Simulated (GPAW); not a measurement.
# AlCl (Fm-3m) in GPAW: settings compared, part 2 of 2

GPAW 26.7.0. The steps go on from the part before.

## 3. Relaxation of cell and atoms, RPBE

File run.py:

```python
from ase.filters import FrechetCellFilter
from ase.io import read, write
from ase.optimize import BFGS
from gpaw import GPAW, PW

atoms = read('POSCAR')

calc = GPAW(mode=PW(600),
            xc='RPBE',
            kpts={'size': (8, 8, 8), 'gamma': True},
            occupations={'name': 'fermi-dirac', 'width': 0.05},
            nbands=13,
            convergence={'density': 1e-05, 'forces': 0.0001},
            maxiter=150,
            txt='gpaw.txt')
atoms.calc = calc
opt = BFGS(FrechetCellFilter(atoms), trajectory='relax.traj', logfile='-')
done = opt.run(fmax=0.02, steps=60)
calc.write('gs.gpw')
write('result.traj', atoms)
print('Converged:', done)
print('Cell:', atoms.cell.cellpar().round(4))
print('Volume:', round(atoms.get_volume(), 4))
print(atoms.get_scaled_positions().round(5))
```

File POSCAR:

```
AlCl
1.0
    0.0000000000      2.8486347600      2.8486347600
    2.8486347600      0.0000000000      2.8486347600
    2.8486347600      2.8486347600      0.0000000000
Al Cl
1 1
Direct
    0.5000000000      0.5000000000      0.5000000000
    0.0000000000      0.0000000000      0.0000000000
```

Potentials or basis: the program's PAW data sets (release 1.2.1) made for this functional, pw.

The run is started by

```console
$ OMP_NUM_THREADS=1 python run.py
```

gpaw.txt:

```text
__  _  _
 | _ |_)|_||  |
 |__||  | ||/\| - 26.7.0

Input parameters:
  mode=PW(ecut=600.0),
  convergence={'density': 1e-05, 'forces': 0.0001},
  kpts=MonkhorstPack(size=(8, 8, 8), gamma=True),
  maxiter=150,
  nbands=13,
  occupations=Occupations(name='fermi-dirac', width=0.05),
  xc=XC(name='RPBE')

Diagonalizing LCAO Hamiltonian
Converting LCAO to pw mode

                Al

       Cl

Atoms  # Å, Bohr magnetons
|   | symbol |        x |        y |        z |    initial magnetic moments |
|---|--------|----------|----------|----------|-----------------------------|
| 0 |     Al | 2.848635 | 2.848635 | 2.848635 | ( 0.0000,  0.0000,  0.0000) |
| 1 |     Cl | 0.000000 | 0.000000 | 0.000000 | ( 0.0000,  0.0000,  0.0000) |

Unit cell  # Å
| periodic |        x |        y |        z |  lengths |    angles |
|----------|----------|----------|----------|----------|-----------|
|      yes | 0.000000 | 2.848635 | 2.848635 | 4.028578 | 60.000000 |
|      yes | 2.848635 | 0.000000 | 2.848635 | 4.028578 | 60.000000 |
|      yes | 2.848635 | 2.848635 | 0.000000 | 4.028578 | 60.000000 |

Number of symmetries: 48
Symmetry operations  # r_c * U_cc + t_c -> r_c
|    | kind |            matrix            |
|----|------|------------------------------|
|  0 |  σ   |  1, 0, 0,  1, 0,-1,  1,-1, 0 |
|  1 |  C2  |  1, 0, 0,  1,-1, 0,  1, 0,-1 |
|  2 |  E   |  1, 0, 0,  0, 1, 0,  0, 0, 1 |
|  3 |  σ   |  1, 0, 0,  0, 0, 1,  0, 1, 0 |
|  4 |  C4  |  1, 0,-1,  1, 0, 0,  1,-1, 0 |
|  5 |  S6  |  1, 0,-1,  1,-1, 0,  1, 0, 0 |
|  6 |  σ   |  1, 0,-1,  0, 1,-1,  0, 0,-1 |
|  7 |  C3  |  1, 0,-1,  0, 0,-1,  0, 1,-1 |
|  8 |  S6  |  1,-1, 0,  1, 0, 0,  1, 0,-1 |
[... 226 lines left out ...]
Stress tensor  # eV/Ang^3
|         x |         y |         z |
|-----------|-----------|-----------|
| -0.045001 | -0.000000 | -0.000000 |
| -0.000000 | -0.045001 |  0.000000 |
| -0.000000 |  0.000000 | -0.045001 |

Forces  # eV/Ang
|       x |       y |        z |
|---------|---------|----------|
| 0.00000 | 0.00000 | -0.00000 |  # Al   0
| 0.00000 | 0.00000 |  0.00000 |  # Cl   1

Interpolating wave functions to new cell

                Al

       Cl

Atoms  # Å, Bohr magnetons
|   | symbol |        x |        y |        z |    initial magnetic moments |
|---|--------|----------|----------|----------|-----------------------------|
| 0 |     Al | 2.869880 | 2.869880 | 2.869880 | ( 0.0000,  0.0000,  0.0000) |
| 1 |     Cl | 0.000000 | 0.000000 | 0.000000 | ( 0.0000,  0.0000,  0.0000) |

Unit cell  # Å
| periodic |         x |         y |         z |  lengths |    angles |
|----------|-----------|-----------|-----------|----------|-----------|
|      yes | -0.000000 |  2.869880 |  2.869880 | 4.058623 | 60.000000 |
|      yes |  2.869880 | -0.000000 |  2.869880 | 4.058623 | 60.000000 |
|      yes |  2.869880 |  2.869880 | -0.000000 | 4.058623 | 60.000000 |

Number of symmetries: 48
Symmetry operations  # r_c * U_cc + t_c -> r_c
|    | kind |            matrix            |
|----|------|------------------------------|
|  0 |  σ   |  1, 0, 0,  1, 0,-1,  1,-1, 0 |
|  1 |  C2  |  1, 0, 0,  1,-1, 0,  1, 0,-1 |
|  2 |  E   |  1, 0, 0,  0, 1, 0,  0, 0, 1 |
|  3 |  σ   |  1, 0, 0,  0, 0, 1,  0, 1, 0 |
|  4 |  C4  |  1, 0,-1,  1, 0, 0,  1,-1, 0 |
|  5 |  S6  |  1, 0,-1,  1,-1, 0,  1, 0, 0 |
|  6 |  σ   |  1, 0,-1,  0, 1,-1,  0, 0,-1 |
|  7 |  C3  |  1, 0,-1,  0, 0,-1,  0, 1,-1 |
|  8 |  S6  |  1,-1, 0,  1, 0, 0,  1, 0,-1 |
[... 225 lines left out ...]
Stress tensor  # eV/Ang^3
|         x |         y |         z |
|-----------|-----------|-----------|
| -0.039491 |  0.000000 | -0.000000 |
|  0.000000 | -0.039491 | -0.000000 |
| -0.000000 | -0.000000 | -0.039491 |

Forces  # eV/Ang
|        x |       y |        z |
|----------|---------|----------|
| -0.00000 | 0.00000 |  0.00000 |  # Al   0
| -0.00000 | 0.00000 | -0.00000 |  # Cl   1

Interpolating wave functions to new cell

                Al

       Cl

Atoms  # Å, Bohr magnetons
|   | symbol |         x |         y |         z |    initial magnetic moments |
|---|--------|-----------|-----------|-----------|-----------------------------|
| 0 |     Al |  3.062487 |  3.062487 |  3.062487 | ( 0.0000,  0.0000,  0.0000) |
| 1 |     Cl | -0.000000 | -0.000000 | -0.000000 | ( 0.0000,  0.0000,  0.0000) |

Unit cell  # Å
| periodic |         x |        y |        z |  lengths |    angles |
|----------|-----------|----------|----------|----------|-----------|
|      yes | -0.000000 | 3.062487 | 3.062487 | 4.331011 | 60.000000 |
|      yes |  3.062487 | 0.000000 | 3.062487 | 4.331011 | 60.000000 |
|      yes |  3.062487 | 3.062487 | 0.000000 | 4.331011 | 60.000000 |
[... 241 lines left out ...]
Stress tensor  # eV/Ang^3
|         x |         y |         z |
|-----------|-----------|-----------|
| -0.005867 |  0.000000 | -0.000000 |
|  0.000000 | -0.005867 |  0.000000 |
| -0.000000 |  0.000000 | -0.005867 |

Forces  # eV/Ang
|        x |        y |        z |
|----------|----------|----------|
| -0.00000 |  0.00000 | -0.00000 |  # Al   0
| -0.00000 | -0.00000 |  0.00000 |  # Cl   1

Interpolating wave functions to new cell

                Al

       Cl

Atoms  # Å, Bohr magnetons
|   | symbol |         x |        y |         z |    initial magnetic moments |
|---|--------|-----------|----------|-----------|-----------------------------|
| 0 |     Al |  3.106629 | 3.106629 |  3.106629 | ( 0.0000,  0.0000,  0.0000) |
| 1 |     Cl | -0.000000 | 0.000000 | -0.000000 | ( 0.0000,  0.0000,  0.0000) |

Unit cell  # Å
| periodic |         x |        y |        z |  lengths |    angles |
|----------|-----------|----------|----------|----------|-----------|
|      yes | -0.000000 | 3.106629 | 3.106629 | 4.393437 | 60.000000 |
|      yes |  3.106629 | 0.000000 | 3.106629 | 4.393437 | 60.000000 |
|      yes |  3.106629 | 3.106629 | 0.000000 | 4.393437 | 60.000000 |
[... 240 lines left out ...]
Stress tensor  # eV/Ang^3
|         x |         y |         z |
|-----------|-----------|-----------|
| -0.000850 |  0.000000 | -0.000000 |
|  0.000000 | -0.000850 |  0.000000 |
| -0.000000 |  0.000000 | -0.000850 |

Forces  # eV/Ang
|       x |        y |       z |
|---------|----------|---------|
| 0.00000 | -0.00000 | 0.00000 |  # Al   0
| 0.00000 |  0.00000 | 0.00000 |  # Cl   1

Interpolating wave functions to new cell

                Al

       Cl

Atoms  # Å, Bohr magnetons
|   | symbol |         x |        y |         z |    initial magnetic moments |
|---|--------|-----------|----------|-----------|-----------------------------|
| 0 |     Al |  3.114561 | 3.114561 |  3.114561 | ( 0.0000,  0.0000,  0.0000) |
| 1 |     Cl | -0.000000 | 0.000000 | -0.000000 | ( 0.0000,  0.0000,  0.0000) |

Unit cell  # Å
| periodic |         x |        y |        z |  lengths |    angles |
|----------|-----------|----------|----------|----------|-----------|
|      yes | -0.000000 | 3.114561 | 3.114561 | 4.404655 | 60.000000 |
|      yes |  3.114561 | 0.000000 | 3.114561 | 4.404655 | 60.000000 |
|      yes |  3.114561 | 3.114561 | 0.000000 | 4.404655 | 60.000000 |
[... 239 lines left out ...]
Stress tensor  # eV/Ang^3
|         x |         y |         z |
|-----------|-----------|-----------|
| -0.000046 |  0.000000 | -0.000000 |
|  0.000000 | -0.000046 |  0.000000 |
| -0.000000 |  0.000000 | -0.000046 |

Forces  # eV/Ang
|        x |        y |        z |
|----------|----------|----------|
| -0.00000 | -0.00000 | -0.00000 |  # Al   0
|  0.00000 | -0.00000 | -0.00000 |  # Cl   1

# Writing to gs.gpw (mode='')
```

It took 67 s on 1 thread of Arm Neoverse V1, shared host; peak memory 0.23 GiB.

What came out:

* Free energy: -5.5637 eV
* Relaxed volume: 30.21 Å³/atom
* Relaxed cell: a = 4.405 Å, b = 4.405 Å, c = 4.405 Å, α = 60.00°, β = 60.00°, γ = 60.00°
* Space group after relaxing (to 0.05 Å): Fm-3m (No. 225)
* Energy gained by relaxing: 134.4 meV/atom
* Ionic steps: 5
* Pressure after relaxing: 0.0 GPa
* Band gap on the k mesh: 1.03 eV, direct

The path:
```csv
step,energy change (eV),largest force (eV/Å),pressure (GPa),volume (Å³)
1,0.0000,0.0000,7.21,46.23
2,-0.0444,0.0000,6.33,47.27
3,-0.2593,0.0000,0.94,57.45
4,-0.2684,0.0000,0.14,59.97
5,-0.2688,0.0000,0.01,60.43
```

Final structure:
```
CELL_PARAMETERS angstrom
0.00000 3.11456 3.11456
3.11456 0.00000 3.11456
3.11456 3.11456 0.00000
ATOMIC_POSITIONS crystal
Al 0.50000 0.50000 0.50000
Cl 0.00000 0.00000 0.00000
```

Caveat: the real-space grid changes only in steps as the cell moves; the volume moved by over 15 % at a fixed basis, so the end points are rough.

## 4. Relaxation of cell and atoms, revPBE

run.py: that of step 3 with these lines changed.

```diff
@@ -5,6 +5,6 @@
 
-atoms = read('POSCAR')
+atoms = read('AlCl.xyz')
 
 calc = GPAW(mode=PW(600),
-            xc='RPBE',
+            xc='revPBE',
             kpts={'size': (8, 8, 8), 'gamma': True},
```

File AlCl.xyz:

```xyz
2
Lattice="0.0000000000 2.8486347600 2.8486347600 2.8486347600 0.0000000000 2.8486347600 2.8486347600 2.8486347600 0.0000000000" Properties=species:S:1:pos:R:3 pbc="T T T"
Al     2.8486347600      2.8486347600      2.8486347600
Cl     0.0000000000      0.0000000000      0.0000000000
```

The run is started by

```console
$ OMP_NUM_THREADS=1 python run.py
```

Run time: 66 s. Hardware: 1 thread of Arm Neoverse V1, shared host; peak memory 0.23 GiB.

It converged, with:

| Quantity | Value |
| --- | --- |
| Free energy | -5.5902 eV |
| Relaxed volume | 29.64 Å³/atom |
| Relaxed cell | a = 4.377 Å, b = 4.377 Å, c = 4.377 Å, α = 60.00°, β = 60.00°, γ = 60.00° |
| Space group after relaxing (to 0.05 Å) | Fm-3m (No. 225) |
| Energy gained by relaxing | 118.1 meV/atom |
| Ionic steps | 5 |
| Pressure after relaxing | 0.0 GPa |
| Band gap on the k mesh | 0.91 eV, direct |

The path:
| step | energy change (eV) | largest force (eV/Å) | pressure (GPa) | volume (Å³) |
| --- | --- | --- | --- | --- |
| 1 | 0.0000 | 0.0000 | 6.78 | 46.23 |
| 2 | -0.0394 | 0.0000 | 5.96 | 47.21 |
| 3 | -0.2283 | 0.0000 | 0.87 | 56.67 |
| 4 | -0.2359 | 0.0000 | 0.11 | 58.93 |
| 5 | -0.2362 | 0.0000 | 0.01 | 59.28 |

Final structure:
```yaml
crystal:
  lattice:
    - [0.00000, 3.09476, 3.09476]
    - [3.09476, 0.00000, 3.09476]
    - [3.09476, 3.09476, 0.00000]
  atoms:
    - { symbol: Al, position: [0.50000, 0.50000, 0.50000] }
    - { symbol: Cl, position: [0.00000, 0.00000, 0.00000] }
```

Levels at points of the mesh, in eV from the valence-band top:
```tsv
k point	band 1	band 2	band 3	band 4	band 5	band 6	band 7	band 8	band 9
(0.00, 0.00, 0.00)	-15.50	-3.56	-3.37	-3.37	-3.37	4.93	4.93	4.93	6.38
(0.50, 0.50, 0.00)	-15.27	-4.79	-3.91	-3.91	-2.82	3.74	4.10	4.57	4.57
(0.50, 0.50, 0.50)	-15.32	-5.74	-3.45	-3.45	0.00	0.91	2.92	2.92	7.57
```

Caveat: the real-space grid changes only in steps as the cell moves; the volume moved by over 15 % at a fixed basis, so the end points are rough. A k mesh can miss the band edges.

## 5. Relaxation of cell and atoms, BLYP

run.py: that of step 4 with these lines changed.

```diff
@@ -3,8 +3,10 @@
 from ase.optimize import BFGS
-from gpaw import GPAW, PW
+from gpaw import GPAW, PW, setup_paths
 
-atoms = read('AlCl.xyz')
+setup_paths.insert(0, '.')
+
+atoms = read('POSCAR')
 
 calc = GPAW(mode=PW(600),
-            xc='revPBE',
+            xc='BLYP',
             kpts={'size': (8, 8, 8), 'gamma': True},
@@ -13,2 +15,3 @@
             convergence={'density': 1e-05, 'forces': 0.0001},
+            eigensolver='davidson',
             maxiter=150,
```

POSCAR is that of step 3.

Potentials or basis: PAW data sets generated in the run's folder for this functional, pw.

The run is started by

```console
$ gpaw-setup -f BLYP Al Cl
$ OMP_NUM_THREADS=1 python run.py
```

Run time: 72 s. Hardware: 1 thread of Arm Neoverse V1, shared host; peak memory 0.22 GiB.

It converged, with:

```
Free energy                            : -5.4498 eV
Relaxed volume                         : 31.57 Å³/atom
Relaxed cell                           : a = 4.470 Å, b = 4.470 Å, c = 4.470 Å, α = 60.00°, β = 60.00°, γ = 60.00°
Space group after relaxing (to 0.05 Å) : Fm-3m (No. 225)
Energy gained by relaxing              : 196.5 meV/atom
Ionic steps                            : 5
Pressure after relaxing                : 0.0 GPa
Band gap on the k mesh                 : 1.37 eV, direct
```

Step by step:
| step | energy change (eV) | largest force (eV/Å) | pressure (GPa) | volume (Å³) |
| --- | --- | --- | --- | --- |
| 1 | 0.0000 | 0.0000 | 9.17 | 46.23 |
| 2 | -0.0715 | 0.0000 | 7.98 | 47.56 |
| 3 | -0.3862 | 0.0000 | 0.73 | 60.63 |
| 4 | -0.3925 | 0.0000 | 0.15 | 62.59 |
| 5 | -0.3929 | 0.0000 | 0.01 | 63.14 |

Final structure:
```
Al Cl
1.0
     0.00000    3.16051    3.16051
     3.16051    0.00000    3.16051
     3.16051    3.16051    0.00000
Al Cl
1 1
Direct
  0.50000 0.50000 0.50000
  0.00000 0.00000 0.00000
```

Levels at points of the mesh, in eV from the valence-band top:
```csv
k point,band 1,band 2,band 3,band 4,band 5,band 6,band 7,band 8,band 9
"(0.00, 0.00, 0.00)",-14.86,-3.28,-2.81,-2.81,-2.81,4.99,4.99,4.99,6.90
"(0.50, 0.50, 0.00)",-14.67,-4.08,-3.29,-3.29,-2.61,3.92,4.67,4.67,4.73
"(0.50, 0.50, 0.50)",-14.71,-5.08,-2.88,-2.88,0.00,1.37,3.26,3.26,7.90
```

Caveat: the real-space grid changes only in steps as the cell moves; the volume moved by over 15 % at a fixed basis, so the end points are rough. Expect the measured gap to be larger: semilocal functionals such as BLYP lack the derivative discontinuity.

## 6. Summary

```csv
level,potentials or basis,eigensolver,gap on the mesh (eV),pressure (GPa),relaxed volume (Å³/atom)
PBEsol,"PAW data sets generated in the run's folder for this functional, pw",-,0.01,0.0,25.87
RPBE,"the program's PAW data sets (release 1.2.1) made for this functional, pw",-,1.03,0.0,30.21
revPBE,"the program's PAW data sets (release 1.2.1) made for this functional, pw",-,0.91,0.0,29.64
BLYP,"PAW data sets generated in the run's folder for this functional, pw",davidson,1.37,0.0,31.57
```

Alike in all rows: task relaxation of cell and atoms; no spin polarisation; cell relaxed; k mesh 8 × 8 × 8; cutoff (eV) 600; smearing fermi-dirac 0.05 eV.

Caveats: the real-space grid changes only in steps as the cell moves; the volume moved by over 15 % at a fixed basis, so the end points are rough (some runs).

Absolute energies hang on the potentials; compare differences alone.
